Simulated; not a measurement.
# CdAg and its competing phases

These are results of DFT PBE, scalar-relativistic, plane waves, PAW, not measurements. All cells share a 420 eV cutoff and Γ-centred k meshes spaced at most about 0.3 Å⁻¹ (about 0.25 or finer for metals, 2π included). No spin polarisation.

The zero of energy is the elements' standard structures at the same level; no fitted shifts are applied.

All energies are static (0 K, no zero-point motion). For metals, differences of a few meV/atom aren't resolved.

The competitors are the elements and 4 reference phases of this chemical system (from databases or known types: Cd3Ag, Cd8Ag5, CdAg, CdAg3), relaxed at the same level; other known phases may be missing.

The candidate was reached from: MoIr type (Pmma).

Space group Pmma (No. 51). a = 4.869 Å, b = 3.197 Å, c = 4.993 Å, α = 90.00°, β = 90.00°, γ = 90.00°
```
atom  site  symmetry       x       y       z
  Cd    2e       mm2  0.2500  0.0000  0.1977
  Ag    2f       mm2  0.2500  0.5000  0.6913
```

**Question.** Where does it stand against these competitors?

**Answer.** Too close to call. Its formation energy is -0.071 eV/atom. The lowest competing phase at this composition is this:

```csv
phase,space group,source,share of atoms,ΔE_f (eV/atom)
CdAg,Pm-3m (No. 221),COD,1.0000,-0.065
```

The candidate lies level with this phase within the noise. The candidate matches no cell in the subsets of the Crystallography Open Database and the Materials Project at hand. Checks: no imaginary mode at Γ (other wave vectors untested). It has the AuCd (B19) type.
